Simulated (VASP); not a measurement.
A VASP 6.6.1 single-point calculation on MgSe

INCAR

```
LWAVE = .FALSE.
LREAL = .FALSE.
ISIF = 2
ISMEAR = -1
ENCUT = 520
GGA = PE
LASPH = .TRUE.
NELM = 120
ADDGRID = .TRUE.
PREC = Accurate
NBANDS = 11
NSW = 0
SIGMA = 0.02
EDIFF = 1E-7
IBRION = -1
LCHARG = .FALSE.
```

KPOINTS

```
KPOINTS created by Atomic Simulation Environment
0
Gamma
8 8 8
0 0 0
```

POSCAR

```
Mg Se
 1.0000000000000000
     0.0000000000000000    2.9438060713000000    2.9438060713000000
     2.9438060713000000    0.0000000000000000    2.9438060713000000
     2.9438060713000000    2.9438060713000000    0.0000000000000000
 Mg  Se
   1   1
Cartesian
  0.0000000000000000  0.0000000000000000  0.0000000000000000
  1.4719030356500000  1.4719030356500000  1.4719030356500000
```

The recommended PBE PAW datasets give the neutral cell 8 valence electrons.

Command

```
mpirun -np 1 vasp_std
```

How does this run end, and what does it give?

It converged. Results: gap between bands v and c on the k mesh 2.77 eV; least direct gap on the k mesh 2.77 eV; pressure 2.7 GPa. Band v is the last that the valence electrons fill when counted band by band, and c is the next.

OSZICAR

```
N       E                     dE             d eps       ncg     rms          rms(c)
DAV:   1     0.247660015101E+02    0.24766E+02   -0.33009E+03   638   0.572E+02
DAV:   2    -0.604901980056E+01   -0.30815E+02   -0.29644E+02   771   0.921E+01
DAV:   3    -0.783229061579E+01   -0.17833E+01   -0.17813E+01   763   0.250E+01
DAV:   4    -0.784384176461E+01   -0.11551E-01   -0.11551E-01   733   0.242E+00
DAV:   5    -0.784394008212E+01   -0.98318E-04   -0.98317E-04   780   0.220E-01    0.303E+00
DAV:   6    -0.752744132919E+01    0.31650E+00   -0.65005E-01   677   0.288E+00    0.186E+00
DAV:   7    -0.749236553875E+01    0.35076E-01   -0.25506E-01   740   0.195E+00    0.104E+00
DAV:   8    -0.749766164242E+01   -0.52961E-02   -0.13665E-02   701   0.614E-01    0.369E-01
DAV:   9    -0.749743495570E+01    0.22669E-03   -0.48230E-04   755   0.107E-01    0.190E-01
DAV:  10    -0.749754237110E+01   -0.10742E-03   -0.47419E-04   692   0.927E-02    0.268E-02
DAV:  11    -0.749755090305E+01   -0.85319E-05   -0.58764E-05   725   0.302E-02    0.259E-02
DAV:  12    -0.749755256609E+01   -0.16630E-05   -0.61234E-06   743   0.109E-02    0.234E-03
DAV:  13    -0.749755260848E+01   -0.42388E-07   -0.93587E-08   767   0.166E-03
   1 F= -.74975526E+01 E0= -.74975526E+01  d E =-.171707E-10
```

Standard output (part)

```
POSCAR found type information on POSCAR MgSe
 POSCAR found :  2 types and       2 ions
 LDA part: xc-table for (Slater+PW92), standard interpolation
 POSCAR, INCAR and KPOINTS ok, starting setup
 WAVECAR not read
 entering main loop
```

On sound settings PBE gives a gap of 2.77 eV on its mesh and a pressure of 2.7 GPa for the intended cell.

Run time: the VASP run behind this (2 atoms in its input) took 15 s of wall time on one MPI rank of Intel Xeon Platinum 8488C. The host was shared with other jobs, which can slow a run.
